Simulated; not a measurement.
KInS₂ as one 4-atom ordering (R-3m) on the rocksalt lattice was relaxed with 3 functionals in a plane-wave code, cell and atoms free, the symmetry of the start kept (meshes: PBE 6×6×6, r2SCAN 8×8×8, PBEsol 8×8×8). Spin-unpolarised throughout. Whether this structure exists isn't addressed.

The PBE result:
```cif
data_structure
_symmetry_space_group_name_H-M 'R-3m:H'
_symmetry_Int_Tables_number 166
_cell_length_a 3.9425
_cell_length_b 3.9425
_cell_length_c 21.9883
_cell_angle_alpha 90.000
_cell_angle_beta 90.000
_cell_angle_gamma 120.000
_cell_volume 295.98
loop_
_atom_site_label
_atom_site_type_symbol
_atom_site_symmetry_multiplicity
_atom_site_Wyckoff_symbol
_atom_site_fract_x
_atom_site_fract_y
_atom_site_fract_z
_atom_site_occupancy
K1 K 3 a 0.00000 0.00000 0.00000 1
In1 In 3 b 0.66667 0.33333 0.83333 1
S1 S 6 c 0.33333 0.66667 0.89857 1
```

It is trigonal, R-3m (No. 166); conventional cell a = 3.942 Å, c = 21.988 Å, 24.66 Å³ an atom. K has 6 S at 3.19 Å; In has 6 S at 2.69 Å; S has 3 In at 2.69 Å and 3 K at 3.19 Å.

Question: Order the functionals by the relaxed volume, smallest first.
A. PBE
B. PBEsol
C. r2SCAN

Answer: B (23.49 Å³/atom), C (23.99 Å³/atom), A (24.66 Å³/atom).

Question: What lattice does r2SCAN give?

Answer: a = 3.900 Å, c = 21.856 Å; the volume differs by -2.7 % from PBE's. K has 6 S at 3.16 Å; In has 6 S at 2.67 Å; S has 3 In at 2.67 Å and 3 K at 3.16 Å.

Question: What lattice does PBEsol give?

Answer: a = 3.876 Å, c = 21.663 Å; the volume differs by -4.8 % from PBE's. K has 6 S at 3.13 Å; In has 6 S at 2.65 Å; S has 3 In at 2.65 Å and 3 K at 3.13 Å.

Wall-clock times with 4 atoms in the input: PBE band structure, 6.6 s; PBE relaxation, 24 s; PBEsol relaxation, 35 s; r2SCAN relaxation, 50 s. They ran on 2 threads of Intel Xeon Platinum 8259CL (Skylake/Cascade Lake). Launch command: `dft run input.yaml --threads 2 --pin off --max-ram 2211MiB --backend cpu --events-out ev --progress --plain --runs-dir out`. This isn't a like-for-like benchmark. The hosts were shared, and the program was a development build.
